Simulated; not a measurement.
Geometry optimisation: input, command and trajectory.

```yaml
crystal:
  lattice:
    - [0.0, 3.2040416709, 3.2040416709]
    - [3.2040416709, 0.0, 3.2040416709]
    - [3.2040416709, 3.2040416709, 0.0]
  atoms:
    - { symbol: Al, position: [0.5, 0.5, 0.5] }
    - { symbol: Al, position: [0.25, 0.25, 0.25] }
    - { symbol: Al, position: [0.75, 0.75, 0.75] }
    - { symbol: Pd, position: [0.0, 0.0, 0.0] }
basis:
  ecutwfc: 500
kpoints:
  mp_grid: { grid: [6, 6, 6] }
hamiltonian:
  xc: r2scan
scf:
  occupations: { method: gaussian, width: 0.1 }
  lower_state_search: "off"
output:
  forces: true
  stress: true
  eigenvalues: true
relax:
  adjacent_minimum: "off"
  f_tol: 0.04
  max_steps: 70
  cell: { stress_tol: 0.4 }
```

```bash
dft run input.yaml --threads 1 --pin off --max-ram 2560MiB --backend cpu --events-out ev --progress --plain --runs-dir out
```

Method: DFT r2SCAN, scalar-relativistic, plane waves, PAW.

Of 5 frames 5 are shown, positions in Å and forces in eV/Å; the SCF threshold varies from step to step. Steps run on the plane waves of an earlier cell, with a Pulay correction in the pressure. The basis is chosen afresh for the last frame, the zero of the energies, and at times for earlier ones too; energy and pressure step there, also at an unchanged geometry.

```xyz
4
Lattice="0.0000 3.2040 3.2040 3.2040 0.0000 3.2040 3.2040 3.2040 0.0000" Properties=species:S:1:pos:R:3:forces:R:3 pbc="T T T" step=1 free_energy_over_end_meV_per_atom=30.22 pressure_GPa=-7.40
Al    3.2040    3.2040    3.2040    0.0000    0.0000    0.0000
Al    1.6020    1.6020    1.6020    0.0000    0.0000    0.0000
Al    4.8061    4.8061    4.8061    0.0000    0.0000    0.0000
Pd    0.0000    0.0000    0.0000    0.0000    0.0000    0.0000
4
Lattice="0.0000 3.0823 3.0823 3.0823 0.0000 3.0823 3.0823 3.0823 0.0000" Properties=species:S:1:pos:R:3:forces:R:3 pbc="T T T" step=2 free_energy_over_end_meV_per_atom=7.60 pressure_GPa=4.87
Al    3.0823    3.0823    3.0823    0.0000    0.0000    0.0000
Al    1.5411    1.5411    1.5411    0.0000    0.0000    0.0000
Al    4.6234    4.6234    4.6234    0.0000    0.0000    0.0000
Pd    0.0000    0.0000    0.0000    0.0000    0.0000    0.0000
4
Lattice="0.0000 3.1284 3.1284 3.1284 0.0000 3.1284 3.1284 3.1284 0.0000" Properties=species:S:1:pos:R:3:forces:R:3 pbc="T T T" step=3 free_energy_over_end_meV_per_atom=-0.28 pressure_GPa=-0.65
Al    3.1284    3.1284    3.1284    0.0000    0.0000    0.0000
Al    1.5642    1.5642    1.5642    0.0000    0.0000    0.0000
Al    4.6926    4.6926    4.6926    0.0000    0.0000    0.0000
Pd    0.0000    0.0000    0.0000    0.0000    0.0000    0.0000
4
Lattice="0.0000 3.1228 3.1228 3.1228 0.0000 3.1228 3.1228 3.1228 0.0000" Properties=species:S:1:pos:R:3:forces:R:3 pbc="T T T" step=4 free_energy_over_end_meV_per_atom=-0.51 pressure_GPa=-0.06
Al    3.1228    3.1228    3.1228    0.0000    0.0000    0.0000
Al    1.5614    1.5614    1.5614    0.0000    0.0000    0.0000
Al    4.6842    4.6842    4.6842    0.0000    0.0000    0.0000
Pd    0.0000    0.0000    0.0000    0.0000    0.0000    0.0000
4
Lattice="0.0000 3.1228 3.1228 3.1228 0.0000 3.1228 3.1228 3.1228 0.0000" Properties=species:S:1:pos:R:3:forces:R:3 pbc="T T T" step=5 free_energy_over_end_meV_per_atom=0.00 pressure_GPa=-0.08
Al    3.1228    3.1228    3.1228    0.0000    0.0000    0.0000
Al    1.5614    1.5614    1.5614    0.0000    0.0000    0.0000
Al    4.6842    4.6842    4.6842    0.0000    0.0000    0.0000
Pd    0.0000    0.0000    0.0000    0.0000    0.0000    0.0000
```

The start puts this composition into another compound's structure type, which needn't suit it. At the end the space group is Fm-3m (tolerance 0.05 Å).

It took 21 s on 1 thread of Arm Neoverse V1 (shared host), peak memory 0.52 GiB.

The k mesh is coarse.